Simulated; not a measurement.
## Strain and the gap of CsI (rocksalt)

CsI in the rocksalt structure, relaxed with r2SCAN in a PAW code. Space group Fm-3m (No. 225), cubic; conventional cell a = 7.786 Å, 59.01 Å³ an atom. Around Cs lie 6 I at 3.89 Å; around I lie 6 Cs at 3.89 Å.

The axes x, y and z are those of this cell:
```
Cs I
1.0
     0.00000    3.89321    3.89321
     3.89321    0.00000    3.89321
     3.89321    3.89321    0.00000
Cs I
1 1
Direct
  0.00000 0.00000 0.00000
  0.50000 0.50000 0.50000
```

Unstrained: PBE gives a direct gap of 3.925 eV at Γ. The r2SCAN gap is direct at Γ: 4.477 eV. The HSE06 gap is direct at Γ: 4.886 eV. Meshes: PBE 6×6×6, r2SCAN 6×6×6, HSE06 4×4×4. Strains are changes of length per length. After each strain the atoms were relaxed again with r2SCAN within the symmetry that the strain leaves, so tilts or polar shifts that break it weren't tested; points keep the names that they have in the unstrained zone. All values are calculated for a non-magnetic cell, which may be hypothetical.

Changes of the least gap in eV (an overlap counts as a negative gap):
```tsv
strain	volume change (%)	space group	PBE	r2SCAN	HSE06	energy rise, r2SCAN (meV/atom)
epitaxial +5.25 % in the plane normal to [111], free normal strain -7.68 %	+2.3	R-3m	-0.199	-0.200	-0.207	8.8
uniaxial +5.81 % along x	+5.8	I4/mmm	-0.137	-0.143	-0.147	11.1
uniaxial -3.11 % along [111]	-3.1	R-3m	+0.038	+0.040	+0.043	2.3
```

Epitaxial +5.25 % in the plane normal to [111], free normal strain -7.68 %. HSE06: the gap goes from 4.886 to 4.679 eV (-0.207 eV); with r2SCAN the top three valence levels at Γ, degenerate before, become 1+2 from the top over 135 meV. Stress change with r2SCAN, compression positive: xx -0.30, yy -0.30, zz -0.30, xy +0.14, xz +0.14, yz +0.14 GPa.

Uniaxial +5.81 % along x, other directions held. HSE06: the gap goes from 4.886 to 4.739 eV (-0.147 eV); with r2SCAN the top three valence levels at Γ, degenerate before, become 2+1 from the top over 48 meV. Stress change with r2SCAN, compression positive: xx -0.91, yy -0.13, zz -0.13 GPa.

Uniaxial -3.11 % along [111], other directions held. HSE06: the gap goes from 4.886 to 4.929 eV (+0.043 eV); with r2SCAN the top three valence levels at Γ, degenerate before, become 1+2 from the top over 38 meV. Stress change with r2SCAN, compression positive: xx +0.32, yy +0.32, zz +0.32, xy +0.04, xz +0.04, yz +0.04 GPa.

Spin-orbit coupling is left out, which matters wherever the heavy atoms make up the band edges.

The meshes of the hybrids are coarse, so their gaps aren't converged to the digits shown.

The splittings at Γ are without spin-orbit coupling, which regroups them where it is of like size or larger.

Timing: 15 timed runs behind this (inputs of 2 atoms) needed 1.6 to 52 s of wall time each (median 4 s), on 2 to 4 threads (processor not recorded). Among them: PBE single point (3 runs), 1.6 to 1.9 s each on 4 threads; PBE band structure, 2.4 s on 2 threads; PBE relaxation, 3 s on 2 threads; r2SCAN single point (4 runs), 3.9 to 4.1 s each on 2 to 4 threads; r2SCAN relaxation, 11 s on 2 threads; HSE06 single point (4 runs), 37 to 52 s each on 2 to 4 threads. The times give a sense of scale, and aren't a controlled comparison. The program was a development build.
